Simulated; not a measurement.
Structure relaxation of RbSi

Level of theory: DFT PBE, scalar-relativistic, plane waves, PAW. Cutoff 420 eV, Γ-centred k mesh, Gaussian smearing, no spin polarisation in the final step.

RbSi was placed on the NaTl (B32) structure type (Fd-3m, No. 227), with Rb in place of Na, Si in place of Tl, at a guessed volume.

```yaml
crystal:
  lattice:
    - [0.00000, 3.91756, 3.91756]
    - [3.91756, 0.00000, 3.91756]
    - [3.91756, 3.91756, 0.00000]
  atoms:
    - { symbol: Rb, position: [0.50000, 0.50000, 0.50000] }
    - { symbol: Rb, position: [0.75000, 0.75000, 0.75000] }
    - { symbol: Si, position: [0.00000, 0.00000, 0.00000] }
    - { symbol: Si, position: [0.25000, 0.25000, 0.25000] }
```

Cell and atoms relax at zero pressure; the relaxation can't lower the symmetry of the start.

Formation energies are uncorrected and refer to the elements' standard structures at the same level.

Task: Which crystal results?

Result: It keeps Fd-3m (No. 227). The result has the NaTl (B32) structure. Conventional cell: a = 7.908 Å. Around Rb lie 4 Si at 3.42 Å, 4 Rb at 3.42 Å and 6 Si at 3.95 Å; Si has 4 Rb at 3.42 Å, 4 Si at 3.42 Å and 6 Rb at 3.95 Å.

```xyz
4
Lattice="0.0000 3.9540 3.9540 3.9540 0.0000 3.9540 3.9540 3.9540 0.0000" Properties=species:S:1:pos:R:3 pbc="T T T"
Rb    0.0000    0.0000    0.0000
Rb    1.9770    1.9770    1.9770
Si    3.9540    3.9540    3.9540
Si    5.9310    5.9310    5.9310
```

Task: What are its volume, energy, density and gap?

Result: The volume per atom is 30.91 Å³. The density is 3.05 g/cm³, the energy over the elements is 0.66 eV/atom and the gap on the 10×10×10 mesh is 0 eV (a metal).

The final run used a 10×10×10 mesh on its 4-atom cell and 0.10 eV smearing. The k mesh leaves about 4 meV/atom of noise in metals. Symmetry constrained the relaxation, so the result can be a saddle point.

Cost: 2 runs of about 0.62 core-minutes in all, on Intel Xeon Platinum 8259CL (Skylake/Cascade Lake) (shared hosts).